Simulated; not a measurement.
This Hf₅H₂ structure is the end of a relaxation. The cell was found from a proposed guess, not taken from experiment.

Method: DFT PBE, scalar-relativistic, plane waves, PAW. Cutoff 420 eV, Γ-centred mesh, Gaussian smearing, no spin polarisation.

```
CELL_PARAMETERS angstrom
-1.59367 1.59367 11.62260
1.59367 -1.59367 11.62260
1.59367 1.59367 -11.62260
ATOMIC_POSITIONS crystal
Hf 0.19141 0.19141 0.00000
Hf 0.80859 0.80859 0.00000
Hf 0.00000 0.00000 0.00000
Hf 0.40336 0.40336 0.00000
Hf 0.59664 0.59664 0.00000
H 0.75000 0.25000 0.50000
H 0.25000 0.75000 0.50000
```

Energies over the elements count from the elements' standard structures at the same level (H₂ as a molecule), with no fitted energy shifts.

**Question.** Find its symmetry and describe it.

**Answer.** I4/mmm (No. 139). Conventional cell: a = 3.187 Å, c = 23.245 Å. Around Hf on a site of symmetry 4mm lie 4 H at 2.10 Å, 8 Hf at 3.15–3.19 Å and 4 Hf at 3.54 Å; Hf on a site of symmetry 4/mmm is surrounded by 12 Hf at 3.18–3.19 Å; around Hf on a second site of symmetry 4mm lie 12 Hf at 3.15–3.19 Å; H has 4 Hf at 2.10 Å and 4 H at 2.25 Å.

**Question.** How far does it lie from the elements in energy?

**Answer.** −0.16 eV/atom. It lies below the elements, which doesn't yet make it stable against other compounds or structures.

**Question.** Is it a metal?

**Answer.** Yes, bands cross the Fermi level on the 14×14×14 mesh.

The last run used a 14×14×14 mesh for its 7-atom cell and Gaussian smearing of 0.10 eV. Spin–orbit coupling, which can matter for Hf, is left out. With hydrogen, zero-point motion can shift formation energies by some tens of meV/atom. A structure relaxed within its symmetry needn't be a true minimum.

Timing: of two of the runs behind this (PBE cell relaxation; inputs of 7 atoms), the shorter took 68 s of wall time and the longer 6.1 min, on one thread of Intel Xeon 6975P-C (Granite Rapids). Launch command: `dft run input.yaml --threads 1 --pin off --max-ram 2560MiB --backend cpu --events-out ev --progress --plain --runs-dir out`. The hosts were shared with other jobs. The program was a development build.
